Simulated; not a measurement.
Trial structure of Ti5WN6, not yet relaxed:

```
CELL_PARAMETERS angstrom
3.28473 0.00000 0.00000
-1.64236 2.84466 0.00000
0.00000 0.00000 16.09182
ATOMIC_POSITIONS crystal
Ti 0.66667 0.33333 0.66667
Ti 0.33333 0.66667 0.33333
Ti 0.66667 0.33333 0.16667
Ti 0.00000 0.00000 0.00000
Ti 0.33333 0.66667 0.83333
W 0.00000 0.00000 0.50000
N 0.33333 0.66667 0.58333
N 0.66667 0.33333 0.41667
N 0.00000 0.00000 0.25000
N 0.33333 0.66667 0.08333
N 0.66667 0.33333 0.91667
N 0.00000 0.00000 0.75000
```

These are results of DFT PBE, scalar-relativistic, plane waves, PAW, not measurements. Settings: cutoff 420 eV, Γ-centred mesh 6×6×1 on the computed 12-atom cell, Gaussian smearing of 0.10 eV; collinear spin from starting moments -1.0 1.0 1.0 -1.0 1.0 0.0 0.0 0.0 0.0 0.0 0.0 0.0 μB.

Energies over the elements count from the elements' standard structures at the same level (N₂ as a molecule), with no fitted energy shifts.

**Question.** How far from equilibrium is it?

**Answer.** The pressure is -42.5 GPa (the mean over three directions, positive in compression), the largest force is 0.39 eV/Å, and the energy is −0.93 eV/atom against the elements. The shortest distance is 2.32 Å.

**Question.** How much does it gain on relaxing, and where does it end?

**Answer.** Relaxing gains about 0.48 eV/atom (the start's value is from the coarse mesh, so the gain is rough) in 15 ionic steps and ends at −1.41 eV/atom on the finer mesh. The symmetry stays P-3m1 (No. 164). The volume per atom shrinks by 22.7 %, from 12.5 to 9.7 Å³. The shortest distance goes from 2.32 Å (Ti–N and W–N) to 2.10 Å (Ti–N). Conventional cell: a = 2.997 Å, c = 14.932 Å. Ti on a site of symmetry 3m is surrounded by 6 N at 2.10–2.14 Å, 9 Ti at 2.98–3.00 Å and 3 W at 3.11 Å; W has 6 N at 2.18 Å, 6 W at 3.00 Å and 6 Ti at 3.11 Å; N on its first site is surrounded by 3 Ti at 2.14 Å and 3 W at 2.18 Å; 4 more sites not described.

The last run used a 12×12×4 mesh (in the run's order of axes) for its 12-atom cell and Gaussian smearing of 0.10 eV. Spin–orbit coupling, which can matter for W, is left out. The relaxation can't lower the symmetry of the start. A later test with randomly moved atoms came back to the same energy, though modes that don't fit the test's cell weren't probed.

Wall times with 12 atoms in the input, where recorded: PBE single point, 15 s; PBE cell relaxation (2 runs), 61 to 64 s each. They ran on 4 threads of Arm Neoverse V1. Launch command: `dft run input.yaml --threads 4 --pin off --max-ram 8192MiB --backend cpu --events-out ev --progress --plain --runs-dir out`. Each time covers all that its run computed. The hosts were shared with other jobs. The program was a development build.
